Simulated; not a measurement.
**Na2S (element-swapped structure): how the settings move a single-point run**

How sensitive is a single-point run of Na2S (element-swapped structure) to its settings? A reference run comes first, then three runs with altered input.

Computed with an electronic-structure code (reference: DFT r2SCAN, plane waves, PAW, scalar-relativistic, no spin polarisation, unless a step's input says otherwise).

**1. The structure to begin with**

It takes space group Fm-3m (No. 225, cubic). Conventional cell: a = 6.596 Å, b = 6.596 Å, c = 6.596 Å, α = 90.00°, β = 90.00°, γ = 90.00°. Na (site symmetry -43m) has 4 S at 2.86 Å as nearest neighbours. Around S (site symmetry m-3m) lie 8 Na at 2.86 Å.

Structure file:

```xyz
3
Lattice="0.0000 3.2979 3.2979 3.2979 0.0000 3.2979 3.2979 3.2979 0.0000" Properties=species:S:1:pos:R:3 pbc="T T T"
Na    1.6490    1.6490    1.6490
Na    4.9469    4.9469    4.9469
S     0.0000    0.0000    0.0000
```

**2. Baseline**

File input.yaml:

```yaml
crystal:
  lattice:
    - [0.0, 3.297909, 3.297909]
    - [3.297909, 0.0, 3.297909]
    - [3.297909, 3.297909, 0.0]
  atoms:
    - { symbol: Na, position: [0.25, 0.25, 0.25] }
    - { symbol: Na, position: [0.75, 0.75, 0.75] }
    - { symbol: S, position: [0.0, 0.0, 0.0] }
  symmetry: { tolerance: 0.0003 }
kpoints:
  mp_grid: { grid: [5, 5, 5], shift: [0, 0, 0] }
magnetization:
  spin_polarized: false
scf:
  occupations: { method: fermi_dirac }
hamiltonian:
  pseudopotentials: { kind: paw }
  xc: r2scan
basis:
  ecutwfc: 500
output:
  forces: true
  stress: true
  eigenvalues: true
```

Launch:

```sh
> dft run input.yaml --threads 1 --pin off --max-ram 2560MiB --backend cpu --events-out ev --progress --plain --runs-dir out
```

The log of the run, shortened:

```text
Warning: RAYON_NUM_THREADS=1 ignored (pool sized by the plan → 1); use --threads N
[...]
Pseudopotentials: kind: paw
Pseudopotential: Na, paw, valence charge 9, recommended cutoff 500 eV (meta_gga), Na.paw
Pseudopotential: S, paw, valence charge 6, recommended cutoff 500 eV (meta_gga), S.paw
Functional definition: r2SCAN
[...]
Crystal: 3 atoms, lattice volume = 71.737 Å³
Basis set: ecut = 500 eV, 1837 PW (Γ), exchange–correlation on 144×144×144 points (64 copies of the dense FFT grid, shifted against one another)
Bands: 16, of which v1, the nominal top of the filled ones, is band 12 counted from 1 (11 counted from 0)
Symmetry: 48 space group operations
Space group: Fm-3m (ITA 225), of the structure as read, at distance tolerance 1.2e-3 Å
k-points: 10 of 125
[...]
SCF iter   1: F=—  HF=-3886.842886 eV  |F-HF|=—  |Δ(HF+E_count)|=         —  Δρ=7.32e-3  dr2=1.76e-2  dr2_τ=3.19e-3  ethr=1.77e-3  ⟨swp⟩=5.1  Hψ=823  notcnv=0
[...]
SCF iter   6: F=-3886.855519 eV  HF=-3886.855519 eV  |F-HF|=1.12e-8  |Δ(HF+E_count)|=   2.34e-7  Δρ=3.70e-6  dr2=1.58e-8  dr2_τ=1.17e-9  ethr=4.17e-10  ⟨swp⟩=5.0  Hψ=643  notcnv=0
[...]
SCF converged after 6 iterations
Free energy (F): -3886.855519 eV
[...]
E sigma→0 (E₀):  -3886.855519 eV
Entropy (-TS):   -0.000000 eV (-0.000 meV/atom)
Fermi energy:    3.235640 eV
[...]
--- Forces (eV/Å), atoms counted from 1 ---
  atom   1  Na     0.00000000    -0.00000000     0.00000000
  atom   2  Na     0.00000000    -0.00000000    -0.00000000
  atom   3  S     -0.00000000     0.00000000     0.00000000
[...]
--- Stress (GPa, compression-positive) ---
       -1.092360       0.000000      -0.000000
        0.000000      -1.092360       0.000000
        0.000000      -0.000000      -1.092360
  P = ⅓ Tr σ = -1.0924 GPa (-10.924 kbar)
--- Band table (eV; the first three rows and the last of 10) ---
  k-point 0: bands = ["-51.0028", "-50.9934", "-21.4389", "-21.4389", "-21.4389", "-21.3927", "-21.3927", "-21.3927", "-8.9519", "1.5838", "1.5838", "1.5838", "4.5374", "9.8809", "9.8809", "9.8809"]
[...]
```

Run time: 2.1 s. Hardware: 1 thread of Intel Xeon Platinum 8488C (Sapphire Rapids), shared host; peak memory 0.53 GiB.

**3. Variant: dr2_threshold 1.0e-08**

Edit input.yaml of step 2 so:

```diff
@@ -16,2 +16,3 @@
   occupations: { method: fermi_dirac }
+  convergence: { dr2_threshold: 1.0e-08 }
 hamiltonian:
```

Launch:

```sh
> dft run input.yaml --threads 1 --pin off --max-ram 2560MiB --backend cpu --events-out ev --progress --plain --runs-dir out
```

The log of the run, shortened:

```text
Warning: output.stress: scf.convergence.dr2_threshold = 1e-8 eV is looser than the 3e-10 eV advised for a printed stress (1e-10 eV for each atom of the cell: 3). What an SCF threshold leaves in a stress goes as its square root, and in the free energy as the threshold itself, and one [...]
Warning: RAYON_NUM_THREADS=1 ignored (pool sized by the plan → 1); use --threads N
[...]
[... 4 set-up lines as earlier in the session ...]
[...]
Crystal: 3 atoms, lattice volume = 71.737 Å³
Basis set: ecut = 500 eV, 1837 PW (Γ), exchange–correlation on 144×144×144 points (64 copies of the dense FFT grid, shifted against one another)
Bands: 16, of which v1, the nominal top of the filled ones, is band 12 counted from 1 (11 counted from 0)
[... 2 set-up lines as earlier in the session ...]
k-points: 10 of 125
[...]
SCF iter   1: F=—  HF=-3886.842886 eV  |F-HF|=—  |Δ(HF+E_count)|=         —  Δρ=7.32e-3  dr2=1.76e-2  dr2_τ=3.19e-3  ethr=1.77e-3  ⟨swp⟩=5.1  Hψ=823  notcnv=0
[...]
SCF iter   7: F=-3886.855519 eV  HF=-3886.855519 eV  |F-HF|=4.18e-11  |Δ(HF+E_count)|=   4.37e-9  Δρ=3.43e-7  dr2=1.09e-10  dr2_τ=2.54e-12  ethr=4.17e-11  ⟨swp⟩=4.0  Hψ=480  notcnv=0
[...]
SCF converged after 7 iterations
Free energy (F): -3886.855519 eV
[...]
E sigma→0 (E₀):  -3886.855519 eV
Entropy (-TS):   -0.000000 eV (-0.000 meV/atom)
Fermi energy:    3.235692 eV
[...]
--- Forces (eV/Å), atoms counted from 1 ---
  atom   1  Na     0.00000000     0.00000000    -0.00000000
  atom   2  Na     0.00000000     0.00000000    -0.00000000
  atom   3  S     -0.00000000     0.00000000     0.00000000
[...]
--- Stress (GPa, compression-positive) ---
       -1.092327       0.000000       0.000000
        0.000000      -1.092327      -0.000000
        0.000000       0.000000      -1.092327
  P = ⅓ Tr σ = -1.0923 GPa (-10.923 kbar)
--- Band table (eV; the first three rows and the last of 10) ---
  k-point 0: bands = ["-51.0028", "-50.9934", "-21.4389", "-21.4389", "-21.4389", "-21.3927", "-21.3927", "-21.3927", "-8.9517", "1.5839", "1.5839", "1.5839", "4.5374", "9.8809", "9.8809", "9.8809"]
[...]
```

It took 2.4 s on 1 thread of Intel Xeon Platinum 8488C (Sapphire Rapids), shared host; peak memory 0.53 GiB.

Same state: the changed convergence setting leaves the energy within 0.5 meV/atom. Cost: 7 SCF cycles against 6.

**4. Variant: n_extra_bands 8, xc lda**

Edit input.yaml of step 2 so:

```diff
@@ -16,5 +16,6 @@
   occupations: { method: fermi_dirac }
+  n_extra_bands: 8
 hamiltonian:
   pseudopotentials: { kind: paw }
-  xc: r2scan
+  xc: lda
 basis:
@@ -25 +26,5 @@
   eigenvalues: true
+  write_density: true
+  write_potential: true
+  elf: true
+  volumetric_format: npy
```

Launch:

```sh
> dft run input.yaml --threads 1 --pin off --max-ram 2560MiB --backend cpu --events-out ev --progress --plain --runs-dir out
```

The log of the run, shortened:

```text
Warning: RAYON_NUM_THREADS=1 ignored (pool sized by the plan → 1); use --threads N
scf.n_extra_bands = 8 over 12 filled bands (N_el = 24.0): the run solves 20 bands
[...]
[... 1 set-up line as earlier in the session ...]
Pseudopotential: Na, paw, valence charge 9, recommended cutoff 420 eV (normal), Na.paw
Pseudopotential: S, paw, valence charge 6, recommended cutoff 420 eV (normal), S.paw
Functional definition: SPW92
[...]
Crystal: 3 atoms, lattice volume = 71.737 Å³
Basis set: ecut = 500 eV, 1837 PW (Γ)
Bands: 20, of which v1, the nominal top of the filled ones, is band 12 counted from 1 (11 counted from 0)
[... 2 set-up lines as earlier in the session ...]
k-points: 10 of 125
[...]
SCF iter   1: F=—  HF=-3806.031098 eV  |F-HF|=—  |Δ(HF+E_count)|=         —  Δρ=7.13e-3  dr2=3.11e-2  ethr=1.77e-3  ⟨swp⟩=5.1  Hψ=914  notcnv=0  defer=3
[...]
SCF iter   6: F=-3806.013791 eV  HF=-3806.013792 eV  |F-HF|=3.36e-8  |Δ(HF+E_count)|=   1.30e-8  Δρ=5.28e-6  dr2=4.09e-8  ethr=4.17e-10  ⟨swp⟩=12.2  Hψ=1176  notcnv=0
[...]
SCF converged after 6 iterations
Free energy (F): -3806.013791 eV
[...]
E sigma→0 (E₀):  -3806.013789 eV
Entropy (-TS):   -0.000004 eV (-0.001 meV/atom)
Fermi energy:    2.884668 eV
[...]
--- Forces (eV/Å), atoms counted from 1 ---
  atom   1  Na    -0.00000000     0.00000000    -0.00000000
  atom   2  Na    -0.00000000    -0.00000000    -0.00000000
  atom   3  S     -0.00000000     0.00000000     0.00000000
[...]
--- Stress (GPa, compression-positive) ---
       -2.655865      -0.000000       0.000000
       -0.000000      -2.655865      -0.000000
        0.000000      -0.000000      -2.655865
  P = ⅓ Tr σ = -2.6559 GPa (-26.559 kbar)
--- Band table (eV; the first three rows and the last of 10) ---
  k-point 0: bands = ["-48.1222", "-48.1107", "-20.6554", "-20.6554", "-20.6554", "-20.6039", "-20.6039", "-20.6039", "-8.4463", "1.6298", "1.6298", "1.6298", "3.7959", "9.0606", "9.0606", "9.0606", "10.7666", "10.7666", "12.4688", "12.4688"]
[...]
```

Run time: 1.3 s. Hardware: 1 thread of Intel Xeon Platinum 8488C (Sapphire Rapids), shared host; peak memory 0.34 GiB.

A change of functional puts the total energy on another scale; the pressure goes from -1.1 to -2.7 GPa and the gap on the mesh goes from 2.95 to 2.17 eV. At this fixed cell a lower pressure means that this functional prefers a smaller volume than the reference.

**5. Variant: mp_grid.shift [0.5, 0.5, 0.5]**

Edit input.yaml of step 2 so:

```diff
@@ -11,3 +11,3 @@
 kpoints:
-  mp_grid: { grid: [5, 5, 5], shift: [0, 0, 0] }
+  mp_grid: { grid: [5, 5, 5], shift: [0.5, 0.5, 0.5] }
 magnetization:
```

Launch:

```sh
> dft run input.yaml --threads 1 --pin off --max-ram 2560MiB --backend cpu --events-out ev --progress --plain --runs-dir out
```

The log of the run:

```text
Warning: crystal.symmetry: narrowed to the stabiliser of the k-point mesh — unitary ops 48 → 12; excluded 36 operations that carry a point of the 5×5×5 mesh (shift [0.5, 0.5, 0.5]) off the mesh (the run samples exactly the mesh kpoints.mp_grid names, as under crystal.symmetry.detect: false, and its converged state has the mesh's symmetry, not the crystal's; ε∞, the Born charges and the force constants of a linear response (`dielectric:` by the response, `phonons.method: dfpt`) are averaged over those of the crystal's operations that the state keeps within a tolerance, where `mesh_tensors`, `unaveraged_element` or `gamma_mean_max_change_ev_ang2` stands beside them; a row that `dielectric.field_direction` solves alone is averaged likewise, with nothing beside; a Γ-centred mesh of equal divisions is mapped onto itself by every operation and keeps the whole group, as does a half-shifted one under kpoints.further_shifts: images)
Warning: RAYON_NUM_THREADS=1 ignored (pool sized by the plan → 1); use --threads N
Engine: dft, x86_64-unknown-linux-gnu
[... 4 set-up lines as earlier in the session ...]
  parameter k0 = 0.174
  parameter k1 = 0.065
  parameter a1 = 4.9479
  exchange = r2scan_x(k0 = k0, k1 = k1, a1 = a1)
  correlation = r2scan_c
Crystal: 3 atoms, lattice volume = 71.737 Å³
Basis set: ecut = 500 eV, 1837 PW (Γ), exchange–correlation on 144×144×144 points (64 copies of the dense FFT grid, shifted against one another)
Bands: 16, of which v1, the nominal top of the filled ones, is band 12 counted from 1 (11 counted from 0)
Symmetry: 12 space group operations
k-points: 19 of 125
Non-local potential: Na, projectors of the file, l = 0: 3, l = 1: 2, l = 2: 1
Non-local potential: S, projectors of the file, l = 0: 2, l = 1: 2, l = 2: 2
PAW form: soft (Blöchl's): semilocal exchange-correlation on the pseudo side does not see the compensation charge
PAW frozen core: Na, regenerated for the run's functional (the file was generated under x = pbe(κ = 0.804, μ = 0.2195149727645171), c = pbe(β = 0.06672455060314922))
PAW frozen core: S, regenerated for the run's functional (the file was generated under x = pbe(κ = 0.804, μ = 0.2195149727645171), c = pbe(β = 0.06672455060314922))
PAW one-centre angular grid: Na, 302 points (default); XC on 339 of its mesh's 2595 points in the sphere
PAW one-centre angular grid: S, 302 points (default); XC on 160 Gauss nodes
Initial density: superposition of atomic densities (neutral atoms: chi_scale 0, normalization atom), corrected by the library's trained network
Initial wavefunctions: pseudopotential atomic-orbital guess
Functional: x = r2scan, c = r2scan; τ floored in thin density (d = 2e-4 eV/Å³)
SCF iter   1: F=—  HF=-3886.843139 eV  |F-HF|=—  |Δ(HF+E_count)|=         —  Δρ=7.33e-3  dr2=1.76e-2  dr2_τ=3.20e-3  ethr=1.77e-3  ⟨swp⟩=5.0  Hψ=1547  notcnv=0
preconditioner: auto → none  [insulator: Δε(μ)=3.275 eV  Ē_g=10.186 eV  σ=0.100 eV  W_gap=1.00  n_scr=14 (ndim 8)  ℏωp=12.4 eV  f_vac=0.123  D(μ)=0.00/eV (n_scr^D=0)  ε∞_Penn≈2.5]
SCF iter   2: F=—  HF=-3886.855365 eV  |F-HF|=—  |Δ(HF+E_count)|=   1.22e-2  Δρ=1.77e-3  dr2=1.34e-3  dr2_τ=3.86e-4  ethr=7.35e-5  ⟨swp⟩=2.0  Hψ=760  notcnv=0
SCF iter   3: F=—  HF=-3886.855807 eV  |F-HF|=—  |Δ(HF+E_count)|=   4.42e-4  Δρ=6.14e-4  dr2=1.44e-4  dr2_τ=1.60e-5  ethr=5.57e-6  ⟨swp⟩=2.0  Hψ=532  notcnv=0
SCF iter   4: F=—  HF=-3886.855875 eV  |F-HF|=—  |Δ(HF+E_count)|=   6.83e-5  Δρ=1.36e-4  dr2=1.56e-5  dr2_τ=2.08e-6  ethr=5.98e-7  ⟨swp⟩=2.0  Hψ=380  notcnv=0
SCF iter   5: F=—  HF=-3886.855875 eV  |F-HF|=—  |Δ(HF+E_count)|=   3.30e-7  Δρ=2.00e-5  dr2=1.44e-7  dr2_τ=4.17e-8  ethr=6.51e-8  ⟨swp⟩=2.0  Hψ=378  notcnv=0
SCF iter   6: F=-3886.855875 eV  HF=-3886.855875 eV  |F-HF|=1.70e-8  |Δ(HF+E_count)|=   2.13e-7  Δρ=4.36e-6  dr2=2.34e-8  dr2_τ=1.55e-9  ethr=4.17e-10  ⟨swp⟩=5.0  Hψ=1242  notcnv=0
SCF 1 converged in 6 iterations: F = -3886.855875 eV  dr2 = 2.34e-8
SCF converged after 6 iterations
Free energy (F): -3886.855875 eV
Harris-Foulkes:  -3886.855875 eV  (|F-HF|=1.70e-8)
Internal energy: -3886.855875 eV  (E = F + TS)
E sigma→0 (E₀):  -3886.855875 eV
Entropy (-TS):   -0.000000 eV (-0.000 meV/atom)
Fermi energy:    3.346833 eV
--- Per-component energies (eV) ---
  E_band       = -472.785175
  E_kinetic    = 348.940409
  E_local      = -2844.495376  (includes V_loc(G=0)·N_el)
  E_nonlocal   = 259.953480
  E_hartree    = 1032.655278
  E_xc         = -166.148559
  E_vxc        = -206.232836  (∫ρ·V_xc dr)
  E_paw        = -1144.881772  (= ΣΔE_a)
  E_vpaw       = -110.665099  (= ΣTr[D̂ρ^β])
  E_aug_tail   = -0.000001  (compensation charges beyond the density's cutoff)
  E_vtau       = 14.405133  (kinetic-family band-sum trace: ∫τ·v_τ [+ j·A + Jᵃ·Aᵃ] dr)
  E_ewald      = -1372.717033
  E_core_change = -0.162301  (= ΣΔE_core)
  E_smearing   = -0.000000  (= −TS)
  E_closure    = -0.000000  (closes the sum)
  Σ components = -3886.855875   (vs F -3886.855875, Δ=0.00e0)
--- Forces (eV/Å), atoms counted from 1 ---
  atom   1  Na     0.00007320     0.00007320     0.00007320
  atom   2  Na    -0.00007320    -0.00007320    -0.00007320
  atom   3  S     -0.00000000    -0.00000000    -0.00000000
  max |Σ_I F_I| component: 1.15e-18 eV/Å
--- Stress (GPa, compression-positive) ---
       -1.093402      -0.001805      -0.001805
       -0.001805      -1.093402      -0.001805
       -0.001805      -0.001805      -1.093402
  P = ⅓ Tr σ = -1.0934 GPa (-10.934 kbar)
--- Band table (eV; the first three rows and the last of 19) ---
  k-point 0: bands = ["-51.0024", "-50.9935", "-21.4380", "-21.4377", "-21.4377", "-21.3943", "-21.3937", "-21.3937", "-8.9315", "1.3525", "1.5703", "1.5703", "4.8406", "9.7388", "9.9502", "9.9502"]
  k-point 1: bands = ["-51.0012", "-50.9946", "-21.4416", "-21.4296", "-21.4281", "-21.4064", "-21.4038", "-21.3915", "-8.8378", "0.6925", "1.3903", "1.5481", "5.9275", "9.2029", "9.5449", "9.8660"]
  k-point 2: bands = ["-50.9988", "-50.9969", "-21.4370", "-21.4224", "-21.4189", "-21.4164", "-21.4139", "-21.3992", "-8.7237", "0.0988", "1.3146", "1.4529", "7.0744", "8.1148", "9.3414", "9.4531"]
  k-point 18: bands = ["-50.9978", "-50.9978", "-21.4238", "-21.4185", "-21.4172", "-21.4172", "-21.4156", "-21.4156", "-8.7228", "0.0022", "1.4546", "1.4546", "6.9511", "8.4041", "9.1894", "9.1894"]
```

Wall time 2.9 s (1 thread of Intel Xeon Platinum 8488C (Sapphire Rapids), shared host); peak memory 0.55 GiB.

Changing the k-point mesh moves the energy by -0.1 meV/atom, and the gap on the mesh goes from 2.95 to 3.27 eV. Sampling errors of the energy have no fixed sign. A gap read on a mesh depends on which points the mesh holds, and a coarse mesh shifts the density too.

**6. Side by side**

```
                             run     ending   energy change  pressure (GPa)  gap (eV)  force (eV/Å)  cycles   time
                       reference  converged               0            -1.1      2.95          0.00       6  2.1 s
        1: dr2_threshold 1.0e-08  converged    0.0 meV/atom            -1.1      2.95          0.00       7  2.4 s
      2: n_extra_bands 8, xc lda  converged  not comparable            -2.7      2.17          0.00       6  1.3 s
3: mp_grid.shift [0.5, 0.5, 0.5]  converged   -0.1 meV/atom            -1.1      3.27          0.00       6  2.9 s
```

Times don't compare one to one where runs were asked for different outputs or read a saved state (see the inputs); cycles may leave out searches for a lower state.

Residual by cycle in the longest SCF loop of each run; runs are numbered as in the table. The quantity is the density residual dr2, in eV.

```
cycle  reference    run 1    run 2    run 3
    1     0.0176   0.0176   0.0311   0.0176
    2     0.0014   0.0014  0.00164  0.00134
    3     1.5e-4   1.5e-4   2.8e-4   1.4e-4
    4     1.7e-5   1.7e-5   2.3e-5   1.6e-5
    5     1.3e-7   1.3e-7   1.3e-7   1.4e-7
    6     1.6e-8   1.6e-8   4.1e-8   2.3e-8
    7          -  1.1e-10        -        -
```

**Reading.** Of the converged runs whose energies compare with the reference's, «mp_grid.shift [0.5, 0.5, 0.5]» moves the energy most (-0.1 meV/atom) and «dr2_threshold 1.0e-08» least (0.0 meV/atom). The pressure spans -2.7 to -1.1 GPa over the reference and the converged variants. The gap spans 2.17 to 3.27 eV over the reference and the converged variants (gaps read on unlike meshes, which can miss the band edges).

The reference has limits of its own: the structure is made up and not relaxed.
